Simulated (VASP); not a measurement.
Write the native input for VASP 6.6.1 that does the following.

| Item | Value |
| --- | --- |
| Task | single point |
| Functional | r2SCAN |
| Potentials or basis | VASP PAW PBE potentials, release 64 (Zr_sv, O) |
| Cutoff | 520 eV |
| k mesh | 8 × 8 × 8 |
| Occupations | gaussian, width 0.01 eV |
| Spin | no spin polarisation |
| Dipole correction | no |
| Further INCAR settings | ALGO = Normal; EDIFF = 1e-07; NBANDS = 19 |

Crystal: ZrO2.

```
CELL_PARAMETERS angstrom
0.13698 2.59263 2.59263
2.59263 0.13698 2.59263
2.59263 2.59263 0.13698
ATOMIC_POSITIONS crystal
Zr 0.00000 0.00000 0.00000
O 0.24699 0.24699 0.24699
O 0.75301 0.75301 0.75301
```

The cell was built by a generator and needn't be a form met in nature.

The cell isn't the ideal one: epitaxial_111 strain -3.5%.

The input as run:

POSCAR

```
ZrO2
1.0
    0.1369833325      2.5926319438      2.5926319438
    2.5926319438      0.1369833325      2.5926319438
    2.5926319438      2.5926319438      0.1369833325
Zr O
1 2
Direct
    0.0000000000      0.0000000000      0.0000000000
    0.2469862576      0.2469862576      0.2469862576
    0.7530137424      0.7530137424      0.7530137424
```

INCAR.step1

```
  ALGO = Normal
  EDIFF = 1E-4
  ENCUT = 520
  GGA = PE
  ISMEAR = 0
  LASPH = True
  LCHARG = False
  LREAL = False
  LWAVE = True
  NBANDS = 19
  NELM = 60
  PREC = Accurate
  SIGMA = 0.01
```

INCAR.step2

```
  ALGO = Normal
  EDIFF = 1E-7
  ENCUT = 520
  ISIF = 2
  ISMEAR = 0
  ISTART = 1
  LASPH = True
  LCHARG = False
  LMIXTAU = True
  LREAL = False
  LWAVE = False
  METAGGA = R2SCAN
  NBANDS = 19
  NELM = 60
  PREC = Accurate
  SIGMA = 0.01
```

KPOINTS

```
k-points
0
Gamma
  8 8 8
```

Potentials or basis: VASP PAW PBE potentials, release 64 (Zr_sv, O).

The run is started by

```console
$ cat potpaw_PBE.64/Zr_sv/POTCAR potpaw_PBE.64/O/POTCAR > POTCAR
$ cp INCAR.step1 INCAR
$ mpirun -np 1 vasp_std > vasp.out
$ cp INCAR.step2 INCAR
$ mpirun -np 1 vasp_std > vasp.out
```

It gave:

| Property | Result |
| --- | --- |
| Pressure | 8.5 GPa |
| Largest force | 0.014 eV/Å |
| Band gap on the k mesh | 3.99 eV, indirect (least direct gap 4.40 eV) |

Caveat: the PAW data sets were made with another functional, which shifts forces and pressure a little.

It took 90 s on 1 thread of AMD EPYC 9R45 96-Core Processor (Zen 5), with other jobs on the host, peak memory 0.16 GiB.
